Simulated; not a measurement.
Computed with an electronic-structure code, DFT PBE, scalar-relativistic, plane waves, PAW. All cells share a 420 eV cutoff and Γ-centred k meshes spaced at most about 0.3 Å⁻¹ (about 0.25 or finer for metals, 2π included). No spin polarisation.

The zero of energy is the elements' standard structures at the same level (Cl₂, F₂ as molecules); no fitted shifts are applied.

These are static total energies at zero pressure. Only the structures computed here compete, so a lower one can exist. Weakly bound directions are ill-defined at this level, which has no dispersion term. Spin–orbit coupling, which can matter for Hf, is left out. An odd number of electrons in the primitive cell allows no gap without spin; a larger cell or a magnetic state could open one. The cell is a metal run without spin; a magnetic state may lie lower.

A search for HfCl4F gave 5 distinct relaxed structures. Coordination counts Cl or F atoms around Hf (for each partner element, those within 1.25 times its shortest distance or 1.15 times the sum of covalent radii, where it is the nearest in units of that sum or under 1.3; the shortest distance is added where it is long for a bond). Cells relaxed within their symmetry can be saddle points.

**Question.** Which structure of HfCl4F came out lowest?

**Answer.** The one with space group P4/mmm (No. 123), reached from: Mg4SiGe type (P4/mmm). It has a = 4.318 Å, c = 7.192 Å, 22.4 Å³/atom, no gap on the mesh. Around Hf lie 8 Cl at 2.63 Å; Cl has 2 Hf at 2.63 Å, 2 F at 3.00 Å and 5 Cl at 3.02–3.05 Å; F is surrounded by 8 Cl at 3.00 Å (long contacts). Its energy over the elements is −1.14 eV/atom. A negative formation energy is needed for stability but isn't enough: competing phases decide. An observed structure of this formula, if there is one, may be missing.

```cif
data_structure
_symmetry_space_group_name_H-M 'P4/mmm'
_symmetry_Int_Tables_number 123
_cell_length_a 4.3183
_cell_length_b 4.3183
_cell_length_c 7.1919
_cell_angle_alpha 90.000
_cell_angle_beta 90.000
_cell_angle_gamma 90.000
_cell_volume 134.11
loop_
_atom_site_label
_atom_site_type_symbol
_atom_site_symmetry_multiplicity
_atom_site_Wyckoff_symbol
_atom_site_fract_x
_atom_site_fract_y
_atom_site_fract_z
_atom_site_occupancy
Hf1 Hf 1 a 0.00000 0.00000 0.00000 1
Cl1 Cl 4 i 0.50000 0.00000 0.79039 1
F1 F 1 d 0.50000 0.50000 0.50000 1
```

**Question.** How much higher is the P4/mmm structure with 22.7 Å³/atom and coordination Hf 2 (reached from: LaPrC4 type (P4/mmm))?

**Answer.** 0.54 eV/atom. It has no gap on its mesh.

**Question.** How much higher is the F-43m structure with 31.2 Å³/atom and coordination Hf 12 from 3.7 Å (reached from: LiBH4 type (F-43m))?

**Answer.** 1.99 eV/atom. It has no gap on its mesh.

Some structure types and database cells were kept out of the candidates from the start, so a known form may be missing.
